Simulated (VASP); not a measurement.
# Mg2Ge (Fm-3m) in VASP: a series of runs, part 2 of 2

VASP 6.6.1. Earlier steps stand in the parts before.

**3. Electrostatic potential, PBE**

This run uses another cell than the first one, of 21.99 Å³/atom, 1.021 times its volume.

INCAR

```
SYSTEM = Mg2Ge
  PREC = Accurate
  ENCUT = 700
  EDIFF = 1E-6
  ISMEAR = 0
  SIGMA = 0.02
  LREAL = .FALSE.
  LASPH = .TRUE.
  NELM = 60
  ALGO = Fast
  ISIF = 2
  LWAVE = .FALSE.
  LCHARG = .TRUE.
  GGA = PE
  LVHAR = .TRUE.
```

KPOINTS

```
Automatic mesh
0
G
  10 10 10
  0 0 0
```

POSCAR

```
Mg2Ge                                   
1.0
   -0.0000000000      3.2072295544      3.2072295544
    3.2072295544     -0.0000000000      3.2072295544
    3.2072295544      3.2072295544      0.0000000000
  Ge              Mg            
     1     2
Direct
     1.0000000000000000    1.0000000000000000    0.0000000000000000
     0.2500000000000000    0.2500000000000000    0.2500000000000000
     0.7500000000000000    0.7500000000000000    0.7500000000000000
```

Potentials or basis: VASP PAW PBE potentials, release 64 (Ge_d, Mg).

Run with:

```console
> cat potpaw_PBE.64/Ge_d/POTCAR potpaw_PBE.64/Mg/POTCAR > POTCAR
> mpirun -np 1 vasp_std > vasp.out
```

OUTCAR:

```text
SYSTEM = Mg2Ge
   PREC = Accurate
   ENCUT = 700
   EDIFF = 1E-6
   ISMEAR = 0
   LREAL = .FALSE.
   LASPH = .TRUE.
   NELM = 60
   ISIF = 2
   GGA = PE

 ion  position               nearest neighbor table
   1  0.000  0.000  0.000-   2 2.78   3 2.78   3 2.78   3 2.78   3 2.78   2 2.78   2 2.78   2 2.78

   2  0.250  0.250  0.250-   1 2.78   1 2.78   1 2.78   1 2.78   3 3.21   3 3.21   3 3.21   3 3.21
                             3 3.21   3 3.21
   3  0.750  0.750  0.750-   1 2.78   1 2.78   1 2.78   1 2.78   2 3.21   2 3.21   2 3.21   2 3.21
                             2 3.21   2 3.21

  LATTYP: Found a face centered cubic cell.
 ALAT       =     6.4144591088

  Lattice vectors:

 A1 = (   0.0000000000,   3.2072295544,   3.2072295544)
 A2 = (   3.2072295544,   0.0000000000,   3.2072295544)
 A3 = (   3.2072295544,   3.2072295544,   0.0000000000)

Analysis of symmetry for initial positions (statically):
=====================================================================
 Subroutine PRICEL returns:
 Original cell was already a primitive cell.

 Routine SETGRP: Setting up the symmetry group for a
 face centered cubic supercell.

 Subroutine GETGRP returns: Found 48 space group operations
[... 186 lines left out ...]
      9       3.4385      2.00000
     10       4.3993      0.00000
     11       6.2301      0.00000
     12       6.2301      0.00000
     13       6.2301      0.00000
[... 354 lines left out ...]
  band No.  band energies     occupation
      1     -20.2641      2.00000
      2     -20.2618      2.00000
      3     -20.2617      2.00000
      4     -20.2464      2.00000
      5     -20.2452      2.00000
      6      -5.0556      2.00000
      7      -0.3255      2.00000
      8       1.3954      2.00000
      9       1.7614      2.00000
     10       4.2764      0.00000
     11       4.8280      0.00000
     12       8.9144      0.00000
     13       9.2354      0.00000

 [... further k-points ...]

------------------------ aborting loop because EDIFF is reached ----------------------------------------

  FORCE on cell =-STRESS in cart. coord.  units (eV):
  Direction    XX          YY          ZZ          XY          YZ          ZX
  --------------------------------------------------------------------------------------
  -------------------------------------------------------------------------------------
  Total       -0.0083844     -0.0083844     -0.0083844      0.0000000      0.0000000     -0.0000000
  in kB       -0.2035927     -0.2035927     -0.2035927      0.0000000      0.0000000     -0.0000000
  external PRESSURE =      -0.2035927 kB  Pullay stress =       0.0000000 kB

 VOLUME and BASIS-vectors are now :
 -----------------------------------------------------------------------------
  energy-cutoff  :      700.00
  volume of cell :       65.98
      direct lattice vectors                 reciprocal lattice vectors
     0.000000000  3.207229554  3.207229554    -0.155897790  0.155897790  0.155897790
     3.207229554  0.000000000  3.207229554     0.155897790 -0.155897790  0.155897790
     3.207229554  3.207229554  0.000000000     0.155897790  0.155897790 -0.155897790

 POSITION                                       TOTAL-FORCE (eV/Angst)
 -----------------------------------------------------------------------------------
      0.00000      0.00000      0.00000         0.000000      0.000000      0.000000
      1.60361      1.60361      1.60361         0.000000      0.000000      0.000000
      4.81084      4.81084      4.81084        -0.000000     -0.000000     -0.000000
 -----------------------------------------------------------------------------------
    total drift:                               -0.000000      0.000000     -0.000000

  FREE ENERGIE OF THE ION-ELECTRON SYSTEM (eV)
  ---------------------------------------------------
  free  energy   TOTEN  =        -8.3619979424 eV

  energy  without entropy=       -8.3619979424  energy(sigma->0) =       -8.36199794
```

OSZICAR:

```text
N       E                     dE             d eps       ncg     rms          rms(c)
DAV:   1     0.861682427933E+02    0.86168E+02   -0.10632E+04  1287   0.266E+03
DAV:   2     0.241698588690E+01   -0.83751E+02   -0.80957E+02  1292   0.490E+02
DAV:   3    -0.850717998367E+01   -0.10924E+02   -0.10658E+02  1472   0.108E+02
DAV:   4    -0.883181262469E+01   -0.32463E+00   -0.32441E+00  1462   0.195E+01
DAV:   5    -0.883917092173E+01   -0.73583E-02   -0.73580E-02  1509   0.320E+00    0.322E+00
RMM:   6    -0.843923428619E+01    0.39994E+00   -0.44539E-01  1534   0.379E+00    0.171E+00
RMM:   7    -0.836131507461E+01    0.77919E-01   -0.36955E-01  1581   0.387E+00    0.522E-01
RMM:   8    -0.836218578375E+01   -0.87071E-03   -0.35601E-02  1601   0.286E+00    0.142E-01
RMM:   9    -0.836201456182E+01    0.17122E-03   -0.73475E-03  1656   0.937E-01    0.603E-02
RMM:  10    -0.836199223570E+01    0.22326E-04   -0.96914E-04  1769   0.278E-01    0.372E-02
RMM:  11    -0.836200016208E+01   -0.79264E-05   -0.25083E-04  1624   0.154E-01    0.141E-02
RMM:  12    -0.836199656191E+01    0.36002E-05   -0.43966E-05  1679   0.830E-02    0.481E-03
RMM:  13    -0.836199757142E+01   -0.10095E-05   -0.15917E-05  1587   0.376E-02    0.212E-03
RMM:  14    -0.836199794240E+01   -0.37098E-06   -0.24009E-06  1097   0.182E-02
   1 F= -.83619979E+01 E0= -.83619979E+01  d E =-.765629E-11
```

Wall time 35 s (1 thread of Intel Xeon 6975P-C (Granite Rapids), shared host); peak memory 0.28 GiB.

What came out:

```
Free energy            : -8.3620 eV
Pressure               : 0.0 GPa
Band gap on the k mesh : 0.16 eV, indirect (least direct gap 0.96 eV)
```

A k mesh can miss the band edges. As with any semilocal functional, this PBE gap is likely too small.
